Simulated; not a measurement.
A single layer of GdTeI after relaxation:

```xyz
3
Lattice="4.2149 0.0000 0.0000 -2.1074 3.6502 0.0000 0.0000 0.0000 32.0000" Properties=species:S:1:pos:R:3 pbc="T T F"
Gd    0.0000    0.0000   16.1270
Te    0.0000    2.4335   17.8867
I     0.0000    2.4335   13.9863
```

The calculation used an electronic-structure code, DFT PBE+D3(BJ), scalar-relativistic, plane waves, PAW. Cutoff 420 eV; k points 9×9×1 on the computed 3-atom cell (Γ-centred); Gaussian smearing, width 0.02 eV; collinear spin with starting moments 7.6 0.0 0.0 μB. No periodic images along c.

```
Band gap on the sampled k points                  : 1.12 eV
Least direct gap                                  : 1.12 eV (the gap is direct)
Ionisation potential from the Kohn-Sham band edge : 6.23 eV (top face), 5.47 eV (bottom face)
Electron affinity from the Kohn-Sham band edge    : 5.11 eV (top face), 4.35 eV (bottom face)
Moment                                            : 7.00 μB per cell
Bader charges (e)                                 : Gd1 1.58, Te2 -0.93, I3 -0.65
```

The state reached may not be the lowest one. Spin-orbit coupling is left out, which matters for the bands of heavy elements. Without a Hubbard U the f levels lie too near the Fermi level, so gaps, band edges and the localisation of f electrons are unreliable. The sheet is a generated trial structure of the 1H type, which may not exist. Semilocal functionals without U can misjudge the magnetic state of such a slab.

The PBE+D3(BJ) single point behind this (3 atoms in its input) took 1.9 min of wall time on 4 threads of Intel Xeon at 2.7 GHz, with a peak memory of 1.5 GiB. The command was `dft run input.yaml --threads 4 --pin off --max-ram 10240MiB --backend cpu --events-out ev --progress --plain --runs-dir out`. The host was shared, and the program was a development build.
